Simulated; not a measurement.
Input

```yaml
crystal:
  lattice:
    - [2.6204087304, 0.0, 0.0]
    - [0.0, 2.6204087304, 0.0]
    - [0.0, 0.0, 2.6204087304]
  atoms:
    - { symbol: Au, position: [0.0, 0.0, 0.0] }
hamiltonian:
  xc: pbesol
  pseudopotentials:
    kind: paw
    paw:
      Au: "pseudopotentials/Au.paw"
basis:
  ecutwfc: 420
  fft_grid_basis: typed
kpoints:
  mp_grid: { grid: [13, 13, 13], shift: [0, 0, 0] }
magnetization:
  spin_polarized: false
scf:
  occupations: { method: fermi_dirac, width: 0.1 }
  lower_state_search: "off"
output:
  stress: true
```

Output

```
Warning: the record states the generating functional pbe (its physics header spells it `PBE`), which answers neither for hamiltonian.xc's functional nor for the pbesol family's — results may be inconsistent (PPs are generated against a specific XC)
Engine: dft, aarch64-unknown-linux-gnu
Pseudopotentials: kind: paw
Pseudopotential: Au, paw, valence charge 19, recommended cutoff 420 eV (normal) 
Functional definition: PBEsol
  exchange = pbesol_x
  correlation = pbesol_c
Crystal: 1 atoms, lattice volume = 17.993 Å³
Basis set: ecut = 420 eV, 365 PW (Γ)
Bands: 14, of which v1, the nominal top of the filled ones, is band 10 counted from 1 (9 counted from 0)
Symmetry: 48 space group operations
Space group: Pm-3m (ITA 221), of the structure as read, at distance tolerance 2.6e-5 Å
k-points: 84 of 2197
Non-local potential: Au, projectors of the file, l = 0: 3, l = 1: 2, l = 2: 2, l = 3: 1
PAW form: soft (Blöchl's): semilocal exchange-correlation on the pseudo side does not see the compensation charge
PAW frozen core: Au, regenerated for the run's functional, and the local potential with it (the file was generated under x = pbe(κ = 0.804, μ = 0.2195149727645171), c = pbe(β = 0.06672455060314922))
PAW one-centre angular grid: Au, 590 points (default); XC on 64 Gauss nodes
Initial density: superposition of atomic densities (neutral atoms: chi_scale 0, normalization atom), corrected by the library's trained network
Initial wavefunctions: pseudopotential atomic-orbital guess
Functional: x = pbesol(κ = 0.804, μ = 0.12345679012345678), c = pbesol(β = 0.046)
SCF iter   1: F=—  HF=-13006.771246 eV  |F-HF|=—  |Δ(HF+E_count)|=         —  Δρ=3.79e-3  dr2=2.74e-3  ethr=1.77e-3  ⟨swp⟩=5.0  Hψ=6038  notcnv=0
SCF iter   2: F=—  HF=-13006.771107 eV  |F-HF|=—  |Δ(HF+E_count)|=   1.39e-4  Δρ=1.85e-3  dr2=6.16e-4  ethr=1.44e-5  ⟨swp⟩=2.1  Hψ=2207  notcnv=0
SCF iter   3: F=—  HF=-13006.771013 eV  |F-HF|=—  |Δ(HF+E_count)|=   9.43e-5  Δρ=3.51e-4  dr2=1.33e-5  ethr=3.24e-6  ⟨swp⟩=2.2  Hψ=1538  notcnv=0
SCF iter   4: F=—  HF=-13006.771019 eV  |F-HF|=—  |Δ(HF+E_count)|=   6.48e-6  Δρ=5.62e-5  dr2=4.37e-7  ethr=6.98e-8  ⟨swp⟩=2.7  Hψ=1863  notcnv=0
iter 5 did not close the SCF: its close was put off for the readings that it lacked (scf_convergence_deferred on its scf_iter line)
SCF iter   5: F=-13006.771019 eV  HF=-13006.771019 eV  |F-HF|=7.42e-9  |Δ(HF+E_count)|=   4.60e-8  Δρ=8.08e-6  dr2=1.10e-8  ethr=2.30e-9  ⟨swp⟩=2.7  Hψ=1960  notcnv=0
SCF iter   6: F=-13006.771019 eV  HF=-13006.771019 eV  |F-HF|=1.27e-11  |Δ(HF+E_count)|=   2.00e-9  Δρ=4.30e-7  dr2=2.98e-11  ethr=5.78e-11  ⟨swp⟩=1.5  Hψ=3633  notcnv=0
SCF 1 converged in 6 iterations: F = -13006.771019 eV  dr2 = 2.98e-11
SCF converged after 6 iterations
Free energy (F): -13006.771019 eV
Harris-Foulkes:  -13006.771019 eV  (|F-HF|=1.27e-11)
Internal energy: -13006.756722 eV  (E = F + TS)
E sigma→0 (E₀):  -13006.763870 eV
Entropy (-TS):   -0.014297 eV (-14.297 meV/atom)
Fermi energy:    18.643076 eV
--- Per-component energies (eV) ---
  E_band       = -238.808016
  E_kinetic    = 606.752852
  E_local      = -1883.768313  (includes V_loc(G=0)·N_el)
  E_nonlocal   = 76.863256
  E_hartree    = 800.328086
  E_xc         = -227.327667
  E_vxc        = -275.598712  (∫ρ·V_xc dr)
  E_paw        = -9565.651781  (= ΣΔE_a)
  E_vpaw       = -363.714968  (= ΣTr[D̂ρ^β])
  E_aug_tail   = 0.001401  (compensation charges beyond the density's cutoff)
  E_ewald      = -2814.264035
  E_core_change = 0.309479  (= ΣΔE_core)
  E_smearing   = -0.014297  (= −TS)
  E_closure    = 0.000000  (closes the sum)
  Σ components = -13006.771019   (vs F -13006.771019, Δ=0.00e0)
--- Stress (GPa, compression-positive) ---
       13.845491       0.000000       0.000000
        0.000000      13.845491       0.000000
        0.000000       0.000000      13.845491
  P = ⅓ Tr σ = 13.8455 GPa (138.455 kbar)
```

The PBEsol equation of state behind this took 0.84 s on 2 threads (processor not recorded). The program was a development build.
